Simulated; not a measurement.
LaSb2Au: La vacancy

Computed with a plane-wave PAW code (scalar-relativistic, PAW set soft_2): PBEsol, no spin polarisation, 420 eV cutoff, k-mesh 3×3×2 shifted by half a step.

The relaxed host crystal (no gap at this level of theory):

```
La Au Sb
1.0
     4.41759    0.00000    0.00000
     0.00000    4.41759    0.00000
     0.00000    0.00000   10.37613
La Au Sb
2 2 4
Direct
  0.50000 0.00000 0.24815
  0.00000 0.50000 0.75185
  0.00000 0.00000 0.50000
  0.50000 0.50000 0.50000
  0.00000 0.00000 0.00000
  0.50000 0.50000 0.00000
  0.50000 0.00000 0.67192
  0.00000 0.50000 0.32808
```

Supercell of 32 atoms, rows of the matrix [[0,-2,0],[-2,0,0],[0,0,-1]] times the cell vectors; La vacancy at (0.500, 0.000, 0.248) in fractions of the cell above. Atoms are relaxed at the host's cell. The cell loses 1 of its 8 La, so this is a heavily defective crystal.

Distances from the empty La site (Å), by shell of the perfect crystal:

```
shell  perfect crystal  relaxed, charge 0
 4 Sb             3.23               3.16
 4 Sb             3.39               3.35
 4 Au             3.42               3.41
```

```
charge  gap of the cell on the mesh (eV)
     0                              0.00
```

Formation energy of the neutral defect: 4.62 eV, taking atoms from and to the elements' standard states (no corrections for gases), so it belongs to those chemical potentials alone.

Relaxed cell at charge 0:

```
LaSb2Au V_La charge 0
1.0
     0.0000   -8.8352    0.0000
    -8.8352    0.0000    0.0000
     0.0000    0.0000  -10.3761
La Au Sb
7 8 16
Direct
  0.0000 0.2500 0.7496
  0.5000 0.7500 0.7496
  0.0000 0.7500 0.7492
  0.2508 0.4992 0.2475
  0.7492 0.4992 0.2475
  0.2508 0.0008 0.2475
  0.7492 0.0008 0.2475
  0.0000 0.9985 0.5037
  0.5000 0.0002 0.5014
  0.0000 0.5015 0.5037
  0.5000 0.4998 0.5014
  0.2502 0.2500 0.5014
  0.7498 0.2500 0.5014
  0.2485 0.7500 0.5037
  0.7515 0.7500 0.5037
  0.0000 0.4976 0.0006
  0.5000 0.5005 0.9952
  0.0000 0.0024 0.0006
  0.5000 0.9995 0.9952
  0.2495 0.2500 0.9952
  0.7505 0.2500 0.9952
  0.2524 0.7500 0.0006
  0.7476 0.7500 0.0006
  0.5000 0.2500 0.3305
  0.0000 0.2500 0.3296
  0.5000 0.7500 0.3296
  0.0000 0.7500 0.3306
  0.2565 0.4935 0.6714
  0.7435 0.4935 0.6714
  0.2565 0.0065 0.6714
  0.7435 0.0065 0.6714
```

Caveats: small supercell, so energies and levels can be off by tenths of an eV; the atoms kept the symmetry of the start, so a distorted state could lie lower.

Wall time of the runs, where recorded: PBEsol single point (32 atoms), 13 s; PBEsol cell relaxation (2 runs, 8 atoms), 17 to 39 s each; PBEsol relaxation (31 atoms), 1.8 min. They ran on 8 threads of Arm Neoverse V1. Launch command: `dft run input.yaml --threads 8 --pin off --max-ram 14336MiB --backend cpu --events-out ev --progress --plain --runs-dir out`. Each time covers all that its run computed. The machines were shared with other jobs. The program was a development build.
